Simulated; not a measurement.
## Two states of FeN

```
CELL_PARAMETERS angstrom
4.27117 2.13559 2.13559
2.13559 4.27117 2.13559
2.13559 2.13559 4.27117
ATOMIC_POSITIONS crystal
Fe 0.00000 0.00000 0.00000
Fe 0.50000 0.50000 0.50000
N 0.25000 0.25000 0.25000
N 0.75000 0.75000 0.75000
```

The numbers come from plane-wave PAW DFT: r2SCAN, 500 eV, 7×7×7 Γ-centred k points, fermi-dirac occupations (width 0.01 eV). Nothing was relaxed.

State A: Fe1 up, Fe2 up, N3 up, N4 up (collinear spin). State B: Fe1 up, Fe2 down (collinear spin).

**Question.** Compare the two self-consistent states.

**Answer.** State B is lower by 62.2 meV an atom at zero smearing.

```json
{"state": "A", "free energy (meV/atom)": "62.1", "largest moment in a small sphere (μB)": "3.48", "net moment (μB/cell)": "8.03", "gap on mesh (eV)": "metal", "pressure (GPa)": "-13.5", "largest force (eV/Å)": "0.00"}
{"state": "B", "free energy (meV/atom)": "0.0", "largest moment in a small sphere (μB)": "3.63", "net moment (μB/cell)": "0.00", "gap on mesh (eV)": "metal", "pressure (GPa)": "-7.1", "largest force (eV/Å)": "0.00"}
```

Origin: a known structure type with other elements, at an estimated volume, so it need not be a known compound. Caveats: semilocal functionals often miss the gap of such magnets; the k mesh is coarse if the cell is a metal; atoms or cell far from equilibrium.

Cost: of two timed runs behind this (inputs of 4 atoms), the shorter took 56 s of wall time and the longer 65 s, on one thread (processor not recorded). The program was a development build.
